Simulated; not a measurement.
CsI (rocksalt), relaxed with r2SCAN: 7 runs in a PAW code, each a construction of maximally localised Wannier functions. The symmetry is Fm-3m (No. 225, cubic); conventional cell a = 7.786 Å, 59.01 Å³ an atom. Cs is surrounded by 6 I at 3.89 Å; I is surrounded by 6 Cs at 3.89 Å. All values are calculated for a non-magnetic cell, which may be hypothetical.

```
CELL_PARAMETERS angstrom
0.00000 3.89321 3.89321
3.89321 0.00000 3.89321
3.89321 3.89321 0.00000
ATOMIC_POSITIONS crystal
Cs 0.00000 0.00000 0.00000
I 0.50000 0.50000 0.50000
```

Windows count from the top of the filled bands; a dash means that no such window was set (without an outer window there is no disentanglement). Rows marked drawn have settings drawn at random (some not listed).

```csv
functional,SCF mesh,trial orbitals,functions,mesh,window (eV),frozen (eV),settings,Ω total (Å²),Ω invariant (Å²),largest spread (Å²),least projectability,"interpolation miss of the model's filled bands (eV, to the nearest computed level)"
PBE,4×4×4,"I s, I p",4,6×6×6,–,–,chosen,8.14,7.00,2.04,0.95,0.001
PBE,4×4×4,I p,3,4×4×4,–,–,chosen,7.51,7.49,2.50,0.98,0.013
r2SCAN,4×4×4,"I s, I p",4,4×4×4,–,–,chosen,7.72,6.57,1.93,0.95,0.010
HSE06,4×4×4,"I s, I p",4,4×4×4,–,–,chosen,7.69,6.54,1.92,0.95,–
PBE,4×4×4,I p (plain search),3,4×4×4,–,–,drawn,7.54,7.49,2.51,0.98,0.013
```

Problem. Estimate from these rows what the further settings give.
```tsv
functional	SCF mesh	trial orbitals	functions	mesh	window (eV)	frozen (eV)	settings
r2SCAN	4×4×4	I p	3	4×4×4	–	–	chosen
PBE	4×4×4	I s, I p	4	4×4×4	–	–	chosen
```

Solution.

| functional | SCF mesh | trial orbitals | functions | mesh | window (eV) | frozen (eV) | settings | Ω total (Å²) | Ω invariant (Å²) | largest spread (Å²) | least projectability | interpolation miss of the model's filled bands (eV, to the nearest computed level) |
| --- | --- | --- | --- | --- | --- | --- | --- | --- | --- | --- | --- | --- |
| r2SCAN | 4×4×4 | I p | 3 | 4×4×4 | – | – | chosen | 7.37 | 7.35 | 2.46 | 0.98 | 0.011 |
| PBE | 4×4×4 | I s, I p | 4 | 4×4×4 | – | – | chosen | 7.86 | 6.73 | 1.96 | 0.95 | 0.012 |

A dash in the last column means that the miss wasn't evaluated.

For I s, I p with PBE the spread goes 7.86 Å² (4×4×4), 8.14 Å² (6×6×6): finite differences on a coarse mesh understate it.

No spin-orbit coupling is included; it can move band edges with weight on the heavy atoms by tenths of an eV.

Run times: 7 timed runs behind this (inputs of 2 atoms) took 1.5 to 51 s of wall time each (median 2.1 s), on 4 threads of Arm Neoverse V2. Launch command: `dft run input.yaml --threads 4 --pin off --max-ram 3686MiB --backend cpu --events-out ev --progress --plain --runs-dir out`. The hosts were shared, and the program was a development build.
